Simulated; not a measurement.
**AuCl2: a short molecular-dynamics run**

What does AuCl2 do over 30 steps of 1.5 fs under a Langevin thermostat and barostat at 2000 K and 0 GPa? The cell is a randomly packed cell of 12 atoms, taken as it stands, without a relaxation.

All numbers below are computed with an electronic-structure code (DFT PBE, plane waves, PAW, scalar-relativistic, no spin polarisation).

### Step 1. The structure to begin with

The cell holds 12 atoms (Au4Cl8): a = 6.779 Å, b = 6.879 Å, c = 7.528 Å, α = 103.67°, β = 97.98°, γ = 89.33°.

Coordinates:

```xyz
12
Lattice="6.7110 -0.5257 -0.7978 0.4999 6.7938 -0.9594 -0.2217 -0.7276 7.4900" Properties=species:S:1:pos:R:3 pbc="T T T"
Cl    0.2511    2.4139    5.9825
Cl    4.4702    3.5433    5.8223
Au    3.3331    5.6963    3.8397
Au    5.1524    5.4967    1.0716
Cl    2.6071    2.0055    4.3606
Cl    0.4508    1.0552    2.8045
Cl    2.8844    2.6049    0.4915
Cl    0.9404    3.8957    2.9122
Cl    4.9453    3.0725    3.0480
Cl    6.5563   -0.8925    4.4586
Au    5.3074    0.8721   -0.4863
Au    2.1350    6.2866   -0.5919
```

### Step 2. Molecular dynamics

input.yaml

```yaml
crystal:
  lattice:
    - [6.711027, -0.525704, -0.79779]
    - [0.499861, 6.793807, -0.95943]
    - [-0.221746, -0.727579, 7.48997]
  atoms:
    - { symbol: Cl, position: [0.032323, 0.449884, 0.859804] }
    - { symbol: Cl, position: [0.646888, 0.671449, 0.932265] }
    - { symbol: Au, position: [0.448712, 0.946176, 0.681644] }
    - { symbol: Au, position: [0.711768, 0.899938, 0.334158] }
    - { symbol: Cl, position: [0.381186, 0.396839, 0.673623] }
    - { symbol: Cl, position: [0.065443, 0.204024, 0.407539] }
    - { symbol: Cl, position: [0.403024, 0.432164, 0.163912] }
    - { symbol: Cl, position: [0.108867, 0.633418, 0.481551] }
    - { symbol: Cl, position: [0.713024, 0.566914, 0.555511] }
    - { symbol: Cl, position: [0.998632, 0.021346, 0.704377] }
    - { symbol: Au, position: [0.777871, 0.193124, 0.04267] }
    - { symbol: Au, position: [0.249511, 0.952096, 0.069513] }
kpoints:
  mp_grid: { grid: [2, 2, 2] }
magnetization:
  spin_polarized: false
scf:
  occupations: { method: gaussian, width: 0.1 }
hamiltonian:
  pseudopotentials: { kind: paw }
  xc: pbe
basis:
  ecutwfc: 420
md:
  timestep: 1.5
  n_steps: 30
  ensemble: npt_langevin
  temperature: 2000.0
  initial_velocities: maxwell_boltzmann
  seed: 146365
  pressure: 0.0
```

On the command line:

```sh
> dft run input.yaml --threads 2 --pin off --max-ram 2560MiB --backend cpu --events-out ev --progress --plain --runs-dir out
```

Output (excerpt; [...] marks lines left out):

```text
Warning: md: disabling space-group detection — thermal motion breaks the input geometry's symmetry, so no spatial operation reduces the k-mesh or symmetrises the density; time reversal is kept, so that k and −k are solved as one point where they differ and the mesh holds both, and exact [...]
Warning: RAYON_NUM_THREADS=2 ignored (pool sized by the plan → 2); use --threads N
[...]
Pseudopotentials: kind: paw
Pseudopotential: Cl, paw, valence charge 7, recommended cutoff 420 eV (normal), Cl.paw
Pseudopotential: Au, paw, valence charge 19, recommended cutoff 420 eV (normal), Au.paw
Functional definition: PBE
[...]
Crystal: 12 atoms, lattice volume = 337.753 Å³
Basis set: ecut = 420 eV (smoothed over ±3.0 %; plane waves to 437.0 eV, density to 1747.9 eV), 7001 PW (Γ), exchange–correlation on 96×96×108 points (8 copies of the dense FFT grid, shifted against one another)
Bands: 80, of which v1, the nominal top of the filled ones, is band 66 counted from 1 (65 counted from 0)
Symmetry: 1 space group operations
k-points: 8
[...]
SCF iter   1: F=—  HF=-61224.317667 eV  |F-HF|=—  |Δ(HF+E_count)|=         —  Δρ=5.83e-3  dr2=1.67e-1  ethr=1.77e-3  ⟨swp⟩=6.4  Hψ=2198  notcnv=0  defer=16
[...]
md step     0: t =     0.00 fs  T =  1833.3 K  F+E_penalty+E_count = -61224.30907221 eV  E_kin = 2.843720 eV  conserved = -61222.46880894 eV  P_inst = -3.9249 GPa  V = 337.7533 Å³  selection 1  (13 SCF iters)
[...]
md step     1: t =     1.50 fs  T =  1759.7 K  F+E_penalty+E_count = -61224.33702479 eV  E_kin = 2.729430 eV  conserved = -61222.46873966 eV  P_inst = -3.9409 GPa  V = 337.6851 Å³  selection 1  (12 SCF iters)
[...]
SCF iter   7: F=—  HF=-61224.378157 eV  |F-HF|=—  |Δ(HF+E_count)|=   1.34e-5  Δρ=2.70e-5  dr2=5.43e-6  ethr=1.31e-8  ⟨swp⟩=1.0  Hψ=640  notcnv=0
```

### Step 3. The log goes on

The log, continued (excerpt; [...] marks lines left out):

```text
SCF iter   8: F=—  HF=-61224.378606 eV  |F-HF|=—  |Δ(HF+E_count)|=   4.49e-4  Δρ=1.24e-5  dr2=1.13e-6  ethr=4.11e-9  ⟨swp⟩=1.0  Hψ=640  notcnv=0
[...]
md step     2: t =     3.00 fs  T =  1613.5 K  F+E_penalty+E_count = -61224.37860607 eV  E_kin = 2.502655 eV  conserved = -61222.46875921 eV  P_inst = -3.9906 GPa  V = 337.4741 Å³  selection 1  (12 SCF iters)
[...]
md step     9: t =    13.50 fs  T =  1677.6 K  F+E_penalty+E_count = -61225.00509492 eV  E_kin = 2.602191 eV  conserved = -61222.46876466 eV  P_inst = -3.8312 GPa  V = 335.3704 Å³  selection 1  (8 SCF iters)
[...]
md step    16: t =    24.00 fs  T =  2260.6 K  F+E_penalty+E_count = -61225.92597381 eV  E_kin = 3.506493 eV  conserved = -61222.46917414 eV  P_inst = -3.1997 GPa  V = 332.5662 Å³  selection 1  (11 SCF iters)
[...]
  atom   4  Au    -0.42676090    -0.86935116     1.53452663
  atom   5  Cl     0.07523196    -0.05287374    -0.58353964
  atom   6  Cl     1.77533523    -0.92335226     2.03506403
  atom   7  Cl     0.68088663    -1.13319232    -0.26612729
  atom   8  Cl     0.65033302    -0.04343671     0.32918787
[...]
--- Stress (GPa, compression-positive) ---
       -1.106836       1.485352       1.401787
        1.485352      -0.809505      -0.489185
        1.401787      -0.489185       1.439758
  P = ⅓ Tr σ = -0.1589 GPa (-1.589 kbar)
--- MD trajectory: 30 steps, t = 0.0 → 45.0 fs ---
  final state: T = 3570.7 K   F+E_penalty+E_count = -61227.48424443 eV   E_kin = 5.538643 eV
  conserved energy: peak-to-peak 2.997e-3 eV (2.497e-4 eV/atom) over 45.0 fs
  cell: V = 320.2080 Å³ at the end; means of 31 rows, the approach among them: V = 331.0569 Å³, P_inst = -2.5524 GPa
  mean static stress (GPa): xx -4.3511  yy -3.5968  zz -3.3188  yz -0.5178  xz 1.0883  xy 1.1618
  the result is of one more SCF, on plane waves selected at the last cell: its energy does not rank with the rows'
```

It took 2.5 min on 2 threads of Arm Neoverse V2, shared host; peak memory 0.83 GiB.

### Step 4. The trajectory

The trajectory, every 3 steps (energies from step 0); msd is the mean square displacement from the start, the centre of mass held:

| time (fs) | T (K) | potential energy change (meV/atom) | conserved energy change (meV/atom) | volume (Å³/atom) | pressure (GPa) | msd Cl (Å²) | msd Au (Å²) |
| --- | --- | --- | --- | --- | --- | --- | --- |
| 0.0 | 1833 | 0.0 | 0.00 | 28.15 | -3.9 | 0.000 | 0.000 |
| 4.5 | 1637 | -10.3 | 0.01 | 28.10 | -4.0 | 0.003 | 0.000 |
| 9.0 | 1811 | -32.0 | 0.02 | 28.01 | -3.8 | 0.011 | 0.001 |
| 13.5 | 1678 | -58.0 | 0.00 | 27.95 | -3.8 | 0.025 | 0.002 |
| 18.0 | 1867 | -88.5 | -0.01 | 27.88 | -3.7 | 0.044 | 0.003 |
| 22.5 | 2324 | -122.4 | -0.03 | 27.77 | -3.3 | 0.071 | 0.006 |
| 27.0 | 2585 | -160.1 | -0.06 | 27.57 | -2.8 | 0.105 | 0.008 |
| 31.5 | 2995 | -198.8 | -0.10 | 27.32 | -2.1 | 0.147 | 0.012 |
| 36.0 | 3020 | -232.9 | -0.11 | 27.06 | -1.3 | 0.202 | 0.017 |
| 40.5 | 3281 | -255.2 | -0.15 | 26.86 | 0.0 | 0.271 | 0.021 |
| 45.0 | 3571 | -264.6 | -0.22 | 26.68 | 1.7 | 0.356 | 0.026 |

time (fs), T (K) and a bar:
```
      0.0       1833 ###
      1.5       1760 ##
      4.5       1637 
      6.0       1643 
      7.5       1873 ####
     10.5       1695 #
     12.0       1718 #
     13.5       1678 #
     15.0       1680 #
     18.0       1867 ####
     19.5       2018 ######
     21.0       2230 #########
     24.0       2261 ##########
     25.5       2359 ###########
     27.0       2585 ###############
     30.0       2735 #################
     31.5       2995 #####################
     33.0       3046 ######################
     34.5       3115 #######################
     37.5       3157 ########################
     39.0       3377 ###########################
     40.5       3281 ##########################
     43.5       3436 ############################
     45.0       3571 ##############################
```

Pair distribution over the second half of the run:

```csv
r (Å),g Cl–Cl,g Cl–Au,g Au–Au
0.68,0.00,0.00,0.00
0.84,0.00,0.00,0.00
1.00,0.00,0.00,0.00
1.16,0.00,0.00,0.00
1.32,0.00,0.00,0.00
1.48,0.00,0.00,0.00
1.64,0.00,0.00,0.00
1.80,0.00,0.00,0.00
1.96,0.00,0.00,0.00
2.12,0.00,0.10,0.00
2.28,0.00,0.45,0.00
2.44,0.11,0.80,0.00
2.60,1.37,1.35,0.00
2.76,0.98,1.52,0.00
2.92,1.19,1.86,0.00
3.08,2.23,1.80,0.00
3.24,2.36,2.70,3.38
```

### Step 5. Frames from the trajectory

Positions (Å) and forces (eV/Å):

```xyz
12
Lattice="6.705 -0.525 -0.797 0.499 6.788 -0.959 -0.222 -0.727 7.483" Properties=species:S:1:pos:R:3:forces:R:3 pbc="T T T" time_fs=6.0 T=1643 dE=-0.1963
Cl    0.281    2.384    5.946   -0.043    0.034    0.411
Cl    4.478    3.575    5.841    0.028    1.367    1.151
Au    3.330    5.691    3.841    0.128   -0.030    0.214
Au    5.150    5.498    1.076    0.136   -0.160   -0.309
Cl    2.573    2.025    4.347    0.511   -0.809    0.074
Cl    0.401    1.027    2.714   -0.716   -0.651   -1.551
Cl    2.916    2.544    0.403    0.641   -0.965   -0.078
Cl    0.973    3.815    2.898   -0.155    0.929   -0.092
Cl    4.966    3.119    3.079   -0.495    0.353   -0.572
Cl    6.535   -0.871    4.449   -0.013   -0.544    0.726
Au    5.327    0.882   -0.480   -0.190   -0.069    0.132
Au    2.110    6.285   -0.582    0.166    0.545   -0.107
12
Lattice="6.696 -0.525 -0.796 0.499 6.779 -0.957 -0.221 -0.726 7.474" Properties=species:S:1:pos:R:3:forces:R:3 pbc="T T T" time_fs=12.0 T=1718 dE=-0.5835
Cl    0.305    2.357    5.920   -0.058    0.076    0.361
Cl    4.483    3.621    5.872    0.041    1.392    1.189
Au    3.323    5.688    3.839    0.151   -0.048    0.190
Au    5.146    5.499    1.072    0.176   -0.248   -0.294
Cl    2.546    2.044    4.326    0.493   -0.720    0.076
Cl    0.344    0.981    2.603   -0.782   -0.802   -1.659
Cl    2.959    2.486    0.332    0.756   -1.106   -0.072
Cl    0.991    3.758    2.868   -0.075    0.938    0.007
Cl    4.985    3.178    3.105   -0.578    0.457   -0.598
Cl    6.526   -0.857    4.438    0.006   -0.546    0.648
Au    5.344    0.892   -0.479   -0.255    0.009    0.186
Au    2.080    6.283   -0.570    0.125    0.596   -0.035
12
Lattice="6.692 -0.524 -0.795 0.498 6.774 -0.957 -0.221 -0.725 7.468" Properties=species:S:1:pos:R:3:forces:R:3 pbc="T T T" time_fs=16.5 T=1789 dE=-0.9364
Cl    0.318    2.330    5.911   -0.093    0.080    0.325
Cl    4.483    3.666    5.901    0.013    1.398    1.188
Au    3.319    5.687    3.836    0.161   -0.083    0.158
Au    5.137    5.499    1.071    0.171   -0.324   -0.287
Cl    2.532    2.057    4.315    0.444   -0.651    0.046
Cl    0.292    0.949    2.524   -0.728   -0.826   -1.638
Cl    2.995    2.455    0.274    0.818   -1.179   -0.045
Cl    1.002    3.745    2.836   -0.008    0.900    0.071
Cl    4.991    3.221    3.123   -0.625    0.544   -0.609
Cl    6.536   -0.851    4.437    0.039   -0.543    0.584
Au    5.359    0.899   -0.479   -0.306    0.079    0.208
Au    2.061    6.284   -0.563    0.114    0.604   -0.002
12
Lattice="6.681 -0.523 -0.794 0.498 6.763 -0.955 -0.221 -0.724 7.456" Properties=species:S:1:pos:R:3:forces:R:3 pbc="T T T" time_fs=22.5 T=2324 dE=-1.4694
Cl    0.333    2.286    5.881   -0.159    0.098    0.334
Cl    4.493    3.735    5.957   -0.052    1.366    1.161
Au    3.309    5.687    3.832    0.179   -0.132    0.117
Au    5.120    5.492    1.064    0.125   -0.451   -0.296
Cl    2.528    2.077    4.282    0.412   -0.538   -0.013
Cl    0.211    0.886    2.427   -0.548   -0.793   -1.452
Cl    3.048    2.415    0.217    0.855   -1.249   -0.034
Cl    1.016    3.721    2.786    0.075    0.807    0.139
Cl    4.998    3.275    3.139   -0.677    0.677   -0.621
Cl    6.550   -0.838    4.455    0.107   -0.553    0.506
Au    5.377    0.910   -0.475   -0.440    0.184    0.149
Au    2.027    6.279   -0.552    0.120    0.584    0.011
12
Lattice="6.659 -0.522 -0.792 0.496 6.741 -0.952 -0.220 -0.722 7.431" Properties=species:S:1:pos:R:3:forces:R:3 pbc="T T T" time_fs=28.5 T=2673 dE=-2.0769
Cl    0.351    2.247    5.847   -0.250    0.162    0.360
Cl    4.493    3.791    6.027   -0.126    1.279    1.055
Au    3.283    5.678    3.816    0.194   -0.178    0.043
Au    5.080    5.468    1.059    0.005   -0.611   -0.224
Cl    2.530    2.091    4.231    0.392   -0.430   -0.076
Cl    0.134    0.810    2.329   -0.221   -0.702   -1.037
Cl    3.092    2.357    0.168    0.865   -1.310   -0.045
Cl    1.025    3.696    2.721    0.167    0.668    0.172
Cl    4.993    3.330    3.132   -0.725    0.837   -0.608
Cl    6.565   -0.829    4.492    0.192   -0.566    0.413
Au    5.388    0.916   -0.469   -0.668    0.337   -0.043
Au    1.990    6.266   -0.539    0.174    0.513   -0.010
12
Lattice="6.637 -0.520 -0.789 0.494 6.719 -0.949 -0.219 -0.720 7.408" Properties=species:S:1:pos:R:3:forces:R:3 pbc="T T T" time_fs=33.0 T=3046 dE=-2.5377
Cl    0.369    2.229    5.836   -0.316    0.248    0.383
Cl    4.481    3.834    6.084   -0.207    1.163    0.869
Au    3.257    5.667    3.803    0.202   -0.234   -0.017
Au    5.043    5.444    1.059   -0.115   -0.742   -0.028
Cl    2.532    2.113    4.190    0.341   -0.347   -0.135
Cl    0.076    0.748    2.240    0.174   -0.621   -0.518
Cl    3.126    2.311    0.146    0.856   -1.329   -0.083
Cl    1.032    3.685    2.674    0.251    0.526    0.187
Cl    4.968    3.387    3.115   -0.747    0.987   -0.573
Cl    6.563   -0.813    4.523    0.222   -0.579    0.303
Au    5.394    0.921   -0.466   -0.941    0.538   -0.340
Au    1.962    6.251   -0.525    0.281    0.389   -0.047
12
Lattice="6.612 -0.518 -0.786 0.493 6.694 -0.945 -0.218 -0.717 7.380" Properties=species:S:1:pos:R:3:forces:R:3 pbc="T T T" time_fs=39.0 T=3377 dE=-2.9838
Cl    0.397    2.214    5.844   -0.434    0.391    0.467
Cl    4.465    3.896    6.162   -0.377    0.896    0.389
Au    3.219    5.652    3.786    0.209   -0.309   -0.077
Au    4.998    5.409    1.064   -0.279   -0.867    0.487
Cl    2.523    2.149    4.129    0.208   -0.212   -0.296
Cl   -0.002    0.674    2.115    0.866   -0.644    0.551
Cl    3.175    2.241    0.135    0.809   -1.296   -0.175
Cl    1.059    3.660    2.610    0.446    0.257    0.237
Cl    4.945    3.480    3.105   -0.737    1.245   -0.501
Cl    6.551   -0.793    4.568    0.242   -0.623    0.121
Au    5.405    0.927   -0.465   -1.490    1.012   -1.052
Au    1.932    6.241   -0.512    0.538    0.149   -0.153
12
Lattice="6.593 -0.516 -0.784 0.491 6.674 -0.943 -0.218 -0.715 7.358" Properties=species:S:1:pos:R:3:forces:R:3 pbc="T T T" time_fs=45.0 T=3571 dE=-3.1752
Cl    0.452    2.198    5.855   -0.584    0.568    0.601
Cl    4.472    3.980    6.247   -0.673    0.389   -0.688
Au    3.191    5.637    3.773    0.208   -0.353   -0.095
Au    4.961    5.376    1.062   -0.427   -0.869    1.535
Cl    2.507    2.187    4.060    0.075   -0.053   -0.584
Cl   -0.082    0.607    2.000    1.775   -0.923    2.035
Cl    3.242    2.154    0.126    0.681   -1.133   -0.266
Cl    1.086    3.618    2.560    0.650   -0.043    0.329
Cl    4.936    3.596    3.082   -0.705    1.454   -0.349
Cl    6.542   -0.783    4.618    0.313   -0.683   -0.053
Au    5.411    0.930   -0.466   -2.199    1.773   -2.187
Au    1.913    6.241   -0.495    0.885   -0.125   -0.279
```

### Step 6. Summary of results

| quantity | value |
| --- | --- |
| length | 30 steps of 1.5 fs |
| temperature, first and last step | 1833 and 3571 K |
| temperature, second half | mean 2958 K, from 2261 to 3571 K |
| potential energy, second half | -208 meV/atom from the start |
| largest change of the conserved energy | 0.22 meV/atom |
| volume, first and last step | 28.15 and 26.68 Å³/atom |
| mean square displacement, second half | Cl 0.188, Au 0.015 Å² |

**Reading.** Against a set 2000 K the second half averages 2958 K, going from 2324 to 3571 K over that half. The conserved energy strays from its start by at most 0.22 meV/atom, under 0.1 % of the mean kinetic energy, so a step of 1.5 fs is short enough over this time. Over the second half Cl atoms stand 0.4 Å (root mean square) from where they began, and the farthest move is 1.0 Å. The volume changes by -5.2 % from first to last step, and is still moving at the end, so it is no equilibrium value. 45 fs on 12 atoms is far too short and small for converged averages. The k-mesh is coarse for this cell.
